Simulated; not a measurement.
Level of theory: DFT PBE, scalar-relativistic, plane waves, PAW. Settings: cutoff 420 eV, Γ-centred meshes spaced at most about 0.3 Å⁻¹ (2π included), Gaussian smearing. No spin polarisation.

Each guess is relaxed in cell and atoms at zero pressure, on a coarse mesh first where it starts far from rest and then on a converged one. The steps can't lower the symmetry of the start, but it can rise. Energies are static (0 K, no zero-point motion).

Two unrelaxed guesses for ZnCd₂Se₃:

A.

```
CELL_PARAMETERS angstrom
-2.05569 2.05569 8.72157
2.05569 -2.05569 8.72157
2.05569 2.05569 -8.72157
ATOMIC_POSITIONS crystal
Zn 0.50000 0.50000 0.00000
Cd 0.83333 0.83333 0.00000
Cd 0.16667 0.16667 0.00000
Se 0.41667 0.91667 0.50000
Se 0.08333 0.58333 0.50000
Se 0.75000 0.25000 0.50000
```

B.

```
CELL_PARAMETERS angstrom
4.11139 0.00000 0.00000
-2.05569 3.56057 0.00000
0.00000 0.00000 10.07080
ATOMIC_POSITIONS crystal
Zn 0.66667 0.33333 0.66667
Cd 0.00000 0.00000 0.00000
Cd 0.33333 0.66667 0.33333
Se 0.00000 0.00000 0.75000
Se 0.66667 0.33333 0.41667
Se 0.33333 0.66667 0.08333
```

Problem. Which guess leads to the lower structure, and by how much?

Solution. A ends lower, by 9 meV/atom. A: I-4m2 at 24.6 Å³/atom → I-4m2 at 27.6 Å³/atom; B: P3m1 at 24.6 Å³/atom → P3m1 at 27.6 Å³/atom. Counting Se atoms around Cd and Zn (those within 1.25 times the shortest such distance or 1.15 times the sum of covalent radii, 1.27 where that leaves under three), the end of A and the end of B both have Zn 4, Cd 4. End of A. Conventional cell: a = 4.254 Å, c = 18.269 Å. Zn has 4 Se at 2.52 Å; around Cd lie 4 Se at 2.67 Å; around Se on a site of symmetry 2mm lie 2 Zn at 2.52 Å and 2 Cd at 2.67 Å; 1 more site not described. End of B. Conventional cell: a = 4.265 Å, c = 10.521 Å. Around Zn lie 4 Se at 2.48–2.57 Å; Cd on its first site is surrounded by 4 Se at 2.65–2.68 Å; Se on its first site has 3 Zn at 2.57 Å and 1 Cd at 2.68 Å; 3 more sites not described.

Ends held by symmetry can be saddle points.
